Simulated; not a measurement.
**Computed Hubbard U of ThTeO under several protocols (linear response)**

```
Th O Te
1.0
     4.11894    0.00000    0.00000
     0.00000    4.11894    0.00000
     0.00000    0.00000    7.54557
Th O Te
2 2 2
Direct
  0.50000 0.00000 0.17003
  0.00000 0.50000 0.82997
  0.00000 0.00000 0.00000
  0.50000 0.50000 0.00000
  0.50000 0.00000 0.63261
  0.00000 0.50000 0.36739
```

Plane waves and PAW, scalar-relativistic (no spin–orbit coupling), 6×6×4 k-mesh, space group P4/nmm; spin: none. U acts on the Th 5f shell and is computed by perturbation theory on the q mesh given, once or until it repeats.

(1) Which U does each protocol give?

Results:

(1) 
```tsv
functional	mode	start	q mesh	projectors	cutoff (eV)	U (eV)	occupation in the last response cycle	gap with U
PBE	one shot	U = 0	2×2×1	all electron orthogonalised atomic	420	Th 5f: 2.63	0.71	0.23 eV
PBE	self-consistent	U = 0	2×2×1	all electron orthogonalised atomic	420	Th 5f: 2.35	0.57	0.22 eV
PBEsol	self-consistent	U = 0	2×2×1	all electron orthogonalised atomic	420	Th 5f: 2.33	0.57	0.16 eV
PBE	one shot	U = 0	2×2×1	orthogonalised atomic	420	Th 5f: 2.43	0.78	0.23 eV
```

U is the difference of the inverse responses of the shell's occupation to a shift of its level, χ0⁻¹ − χ⁻¹. For the run that gives 2.43 eV: 1/(-0.2743) − 1/(-0.1644) = -3.65 + 6.08 = 2.43 eV. χ0 is the response at fixed potentials; the self-consistent χ is smaller in size, because the electrons' repulsion opposes the change. With all else alike, changing the projectors from all electron orthogonalised atomic to orthogonalised atomic moves U by -0.20 eV; changing the functional from PBE to PBEsol moves U by -0.02 eV; changing the mode from one shot to self-consistent moves U by -0.28 eV. Of 5 runs of this kind 1 is left out: 1 repeats the settings of a row above.

Caveats: the cell was built from a structure type's sites at the measured volume; the q mesh wasn't varied.

Run times: 4 timed runs behind this (inputs of 6 atoms) took 23 to 85 s of wall time each, on 8 threads of Arm Neoverse V2. Launch command: `dft run input.yaml --threads 8 --pin off --max-ram 12288MiB --backend cpu --events-out ev --progress --plain --runs-dir out`. The hosts were shared, so the times are rough. The program was a development build.
